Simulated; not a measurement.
The calculation used DFT PBE, scalar-relativistic, plane waves, PAW. All cells share a 420 eV cutoff and Γ-centred k meshes spaced about 0.3 Å⁻¹ or finer (0.25 for metals, 2π included). No spin polarisation.

All energies are static (0 K, no zero-point motion).

Two forms of Te₄O were relaxed alike.

A.

```
Te O
1.0
     4.66634    0.00000    0.00000
     0.00000    4.66634    0.00000
     0.00000    0.00000    6.20140
Te O
4 1
Direct
  0.50000 0.00000 0.50000
  0.00000 0.50000 0.50000
  0.50000 0.00000 0.00000
  0.00000 0.50000 0.00000
  0.00000 0.00000 0.00000
```

B.

```
Te O
1.0
     3.94875    0.00000    0.00000
     0.00000    3.94875    0.00000
     0.00000    0.00000   18.60547
Te O
8 2
Cartesian
  0.0000 1.9744 1.2908
  1.9744 0.0000 17.3147
  0.0000 1.9744 15.7361
  1.9744 0.0000 2.8694
  1.9744 0.0000 7.4131
  0.0000 1.9744 11.1924
  0.0000 1.9744 6.3915
  1.9744 0.0000 12.2139
  1.9744 1.9744 0.0000
  0.0000 0.0000 0.0000
```

Problem. Which would you expect to be lower, and how large is the difference?

Solution. B is lower, by 8 meV/atom. A has space group P4/mmm (No. 123), 27.0 Å³/atom and no gap on its mesh; B has space group P4/nmm (No. 129), 29.0 Å³/atom and no gap. B holds Te–Te nets (shortest 2.97 Å); in A the shortest Te–Te distance is 3.10 Å, near bonding range too. In A, around Te on its first site lie 2 Te at 3.10 Å and 4 Te at 3.30 Å; Te on its second site is surrounded by 2 O at 2.33 Å and 2 Te at 3.10 Å; O is surrounded by 4 Te at 2.33 Å. In B, Te on its first site has 4 O at 2.36 Å and 4 Te at 3.21 Å; Te on its second site is surrounded by 4 Te at 3.21 Å and 4 O at 3.48 Å; around O lie 4 Te at 2.36 Å, 4 O at 2.79 Å and 4 Te at 3.48 Å; 2 more sites not described. Both come from trial cells of a structure search, whose lowest cell (P4/mmm, 28.5 Å³/atom) lies 85 meV/atom below the lower of the two.

The k mesh leaves some 4 meV/atom of noise in the energy of each metallic cell. Weakly bound directions are ill-defined at this level, which has no dispersion term (P4/nmm), and this can change margins and order among such cells. Spin–orbit coupling, which can matter for Te, is left out. Cells relaxed within their symmetry can be saddle points. Some structure types and database cells were kept out of the candidates from the start, so a known form may be missing.

Run times: 3 of the runs behind this (PBE cell relaxation; inputs of 5 to 10 atoms) needed 76 s to 2.2 min of wall time each, on one thread of Intel Xeon 6975P-C (Granite Rapids). Launch command: `dft run input.yaml --threads 1 --pin off --max-ram 2560MiB --backend cpu --events-out ev --progress --plain --runs-dir out`. The hosts were shared, and the program was a development build.
